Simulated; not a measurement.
All numbers below come from DFT PBE, scalar-relativistic, plane waves, PAW. All cells share a 420 eV cutoff and Γ-centred k meshes spaced at most about 0.3 Å⁻¹ (2π included). No spin polarisation in the final relaxations.

These are static total energies at zero pressure. All come from trial cells, and lower structures may exist.

**Question.** Order these relaxed structures of HfTi2O6 by energy, lowest first, with the energy over the lowest of them.
A.

```cif
data_structure
_symmetry_space_group_name_H-M 'P-3m1'
_symmetry_Int_Tables_number 164
_cell_length_a 3.5128
_cell_length_b 3.5128
_cell_length_c 8.3961
_cell_angle_alpha 90.000
_cell_angle_beta 90.000
_cell_angle_gamma 120.000
_cell_volume 89.72
loop_
_atom_site_label
_atom_site_type_symbol
_atom_site_symmetry_multiplicity
_atom_site_Wyckoff_symbol
_atom_site_fract_x
_atom_site_fract_y
_atom_site_fract_z
_atom_site_occupancy
Hf1 Hf 1 b 0.00000 0.00000 0.50000 1
Ti1 Ti 2 d 0.33333 0.66667 0.15627 1
O1 O 2 c 0.00000 0.00000 0.23390 1
O2 O 2 d 0.66667 0.33333 0.59207 1
O3 O 2 d 0.33333 0.66667 0.92032 1
```

B.

```cif
data_structure
_symmetry_space_group_name_H-M 'I4/mmm'
_symmetry_Int_Tables_number 139
_cell_length_a 3.4842
_cell_length_b 3.4842
_cell_length_c 14.7862
_cell_angle_alpha 90.000
_cell_angle_beta 90.000
_cell_angle_gamma 90.000
_cell_volume 179.50
loop_
_atom_site_label
_atom_site_type_symbol
_atom_site_symmetry_multiplicity
_atom_site_Wyckoff_symbol
_atom_site_fract_x
_atom_site_fract_y
_atom_site_fract_z
_atom_site_occupancy
Hf1 Hf 2 a 0.00000 0.00000 0.00000 1
Ti1 Ti 4 e 0.50000 0.50000 0.16882 1
O1 O 4 d 0.00000 0.50000 0.25000 1
O2 O 8 g 0.50000 0.00000 0.41275 1
```

**Answer.** A (0 meV/atom), B (16 meV/atom). Forms: A Hf and Ti ordered on fluorite sites, P-3m1; B Hf and Ti ordered on fluorite sites, I4/mmm. Counting O atoms around Hf and Ti (those within 1.25 times the shortest such distance or 1.15 times the sum of covalent radii): A has Hf 8, Ti 8; B has Hf 8, Ti 8.

These runs have no spin–orbit coupling, which can matter for Hf. Cells relaxed within their symmetry can be saddle points. Some candidate types were left out of the draw beforehand, so a known form may be missing.

Timing: of two of the runs behind this (PBE cell relaxation; inputs of 9 atoms), the shorter took 43 s of wall time and the longer 2.7 min, on one thread of Intel Xeon Platinum 8259CL (Skylake/Cascade Lake). Launch command: `dft run input.yaml --threads 1 --pin off --max-ram 2560MiB --backend cpu --events-out ev --progress --plain --runs-dir out`. The hosts were shared, so the times are rough. The program was a development build.
